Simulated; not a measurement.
All cells: G0W0@PBE, full frequency by contour deformation, all-electron datasets in plane waves (scalar-relativistic, Gaussian nuclei); response cutoff 200 eV, empty bands to 200 eV, primitive cells on a 4×4×4 mesh, no spin-orbit coupling. Band edges are those of the mesh. The mesh is coarse, the sums aren't at the basis limit and many cells are compressed or hypothetical, so the values aren't those of the ambient crystals.

Order these cells by the G0W0 gap between the Kohn-Sham band edges, smallest first.
A.
```
CELL_PARAMETERS angstrom
0.00000 2.22915 2.22915
2.22915 0.00000 2.22915
2.22915 2.22915 0.00000
ATOMIC_POSITIONS crystal
O 0.00000 0.00000 0.00000
Li 0.25000 0.25000 0.25000
Li 0.75000 0.75000 0.75000
```
B.
```
B As
1.0
     0.00000    2.37000    2.37000
     2.37000    0.00000    2.37000
     2.37000    2.37000    0.00000
B As
1 1
Direct
  0.00000 0.00000 0.00000
  0.25000 0.25000 0.25000
```
C.
```yaml
crystal:
  lattice:
    - [0.00000, 2.32083, 2.32083]
    - [2.32083, 0.00000, 2.32083]
    - [2.32083, 2.32083, 0.00000]
  atoms:
    - { symbol: Ca, position: [0.00000, 0.00000, 0.00000] }
    - { symbol: O, position: [0.50000, 0.50000, 0.50000] }
```

B (1.97 eV), C (5.78 eV), A (7.63 eV).

Model cells at fixed atoms, which needn't be the relaxed known crystals. The mesh overscreens BAs strongly, which shrinks the G0W0 correction.
